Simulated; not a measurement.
This is a single-point calculation with the program on MoSTe as a Janus 2H monolayer; the level of theory is LC-ωPBE. The cell was relaxed beforehand with r2SCAN.

input.yaml:
```yaml
crystal:
  lattice:
    - [3.3675647876, 0.0, 0.0]
    - [-1.6837823938, 2.916396655, 0.0]
    - [0.0, 0.0, 31.0533502432]
  atoms:
    - { symbol: Mo, position: [0.3333333333, 0.6666666667, 0.294325042] }
    - { symbol: S, position: [0.6666666667, 0.3333333333, 0.3414879611] }
    - { symbol: Te, position: [0.6666666667, 0.3333333333, 0.2336583998] }
  periodic: [true, true, false]
kpoints:
  mp_grid: { grid: [6, 6, 1] }
hamiltonian:
  xc: lc_wpbe
scf:
  occupations: { method: fixed }
  n_extra_bands: 4
output:
  forces: true
  stress: true
  eigenvalues: true
```

Main lines of the log:
```
scf.n_extra_bands = 4 over 18 filled bands (N_el = 36.0): the run solves 22 bands
Functional definition: LC-wPBE
Crystal: 3 atoms, lattice volume = 304.980 Å³
Basis set: ecut = 420 eV, 5995 PW (Γ)
Symmetry: 6 space group operations
Space group: P3m1 (ITA 156)
k-points: 7 of 36 (time reversal used)
Exchange kernel: α = 0.0000 at short range, 1.0000 at long range (ω = 0.7559 Å⁻¹), several ranges, Wigner–Seitz truncation, v(0) = 16468.2143 eV·Å³, q-mesh 6×6×1
preconditioner: auto → none  [insulator: Δε(μ)=5.286 eV  ℏωp=9.0 eV]
hybrid outer 1: dexx = +2.352e-1 eV, tail = 8.57e-4 eV
hybrid outer 2: dexx = +4.117e-5 eV, tail = 2.04e-6 eV, Δε = 1.96e-2 eV, ΔF = 3.04e-2 eV/Å
hybrid outer 3: dexx = +8.484e-8 eV, tail = 8.63e-9 eV, Δε = 2.05e-4 eV, ΔF = 3.75e-3 eV/Å
hybrid outer 4: dexx = +3.187e-10 eV, tail = 3.09e-10 eV, Δε = 2.35e-5 eV, ΔF = 2.60e-4 eV/Å
Free energy (F): -12836.185804 eV
Fermi energy:    -7.839774 eV
--- Per-component energies (eV) ---
  E_band       = -1162.020308
  E_kinetic    = 726.248002
  E_local      = -76244.381562
  E_nonlocal   = -142.880936
  E_hartree    = 37810.822337
  E_xc         = -247.907169
  E_vxc        = -281.496627
  E_exx        = -183.925226
  E_paw        = -8433.250269
  E_vpaw       = -473.303112
  E_ewald      = 33878.548490
  E_core_change = 0.540666
--- Forces (eV/Å), atoms counted from 1 ---
  atom   1  Mo      0.00000      0.00000    -0.61821
  atom   2  S       0.00000      0.00000    -0.50092
  atom   3  Te      0.00000      0.00000      1.11905
--- 2D stress c σ (N/m, compression-positive) ---
       -5.465545       0.000000       0.000000
        0.000000      -5.465545       0.000000
        0.000000       0.000000       0.000000
  P = ½ c Tr σ = -5.4655 N/m
--- Band table (eV; the first three rows and the last of 7) ---
  k-point 0: bands = […, -11.7998, -11.7998, -11.2960, -9.2263, -9.2263, -7.8398, -0.5960, -0.2459, -0.2459, 0.2872]
  k-point 1: bands = […, -12.8095, -11.5751, -11.4236, -9.8210, -9.5813, -8.2665, -1.1760, -0.3907, -0.3512, -0.0864]
  k-point 2: bands = […, -13.5675, -13.1163, -11.7820, -10.5881, -9.2818, -9.2333, -1.7259, -1.3276, 0.3471, 1.2384]
  k-point 6: bands = […, -14.4772, -13.4906, -12.7030, -12.1647, -10.8290, -8.0525, -2.4959, -0.8083, 0.2205, 1.9676]
```

The rows of the band table are 0: (0, 0, 0) = Γ, 1: (0, 1/6, 0), 2: (0, 1/3, 0), 6: (1/3, 1/3, 0) = K.

The LC-ωPBE gap is indirect, 5.34 eV (Γ to K), below the direct gap of 5.56 eV at K. With the atoms held, the mean in-plane stress is -5.5 N/m (compression positive). The stress of a hybrid is loosely converged here. The largest force is 1.12 eV/Å.

No spin polarisation and no zero-point or thermal motion; the cell was built from a prototype and may be hypothetical.

No spin-orbit coupling is included; it can move band edges with weight on the heavy atoms by tenths of an eV.

The meshes of the hybrids are coarse, so their gaps aren't converged to the digits shown.

One of the runs behind this, the PBE band structure (3 atoms in its input), took 7.4 s of wall time on 2 threads (processor not recorded). Command: `dft run input.yaml --threads 2 --pin off --max-ram 18432MiB --backend cpu --events-out ev --progress --plain --runs-dir out`. The program was a development build.
